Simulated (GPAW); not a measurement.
The system is B.

```
B
1.0
     2.34611    0.00000    0.00000
     0.00000    2.34611    0.00000
     0.00000    0.00000    1.58579
B
1
Direct
  0.50000 0.50000 0.50000
```

The cell was built by a generator and needn't be a form met in nature.

| Property | Result |
| --- | --- |
| Program | GPAW 26.7.0 |
| Task | relaxation of cell and atoms |
| Functional | revPBE |
| Dispersion | D3(BJ)+ATM |
| Potentials or basis | the program's PAW data sets (release 1.2.1) made for this functional |
| Cutoff | 800 eV |
| Basis | pw |
| k mesh | 11 × 11 × 16 |
| Occupations | fermi-dirac, width 0.05 eV |
| Spin | no spin polarisation |

At the start: pressure 8.3 GPa; volume 8.73 Å³/atom.

Task: How do energy, volume and symmetry change on relaxing?

Result: Over 6 steps the energy falls by 49.0 meV/atom and the volume is 9.61 Å³/atom (+10.1 %); space group P4/mmm (No. 123, to 0.05 Å).

The path:
| step | energy change (eV) | largest force (eV/Å) | pressure (GPa) | volume (Å³) |
| --- | --- | --- | --- | --- |
| 1 | 0.0000 | 0.0000 | 8.27 | 8.73 |
| 2 | -0.0123 | 0.0000 | 8.55 | 8.90 |
| 3 | 0.0601 | 0.0000 | -14.44 | 11.45 |
| 4 | -0.0446 | 0.0000 | -2.91 | 9.85 |
| 5 | -0.0314 | 0.0000 | 6.78 | 9.17 |
| 6 | -0.0490 | 0.0000 | 0.11 | 9.61 |

Final structure:
```xyz
1
Lattice="2.4601 0.0000 0.0000 0.0000 2.4601 0.0000 0.0000 0.0000 1.5879" Properties=species:S:1:pos:R:3 pbc="T T T"
B     1.2301    1.2301    0.7939
```

Caveat: the real-space grid changes only in steps as the cell moves; pairwise dispersion overbinds metals, which lowers pressure and volume.

The GPAW run behind this took 79 s (wall time) on one thread of Arm Neoverse V1. The host was shared with other jobs.
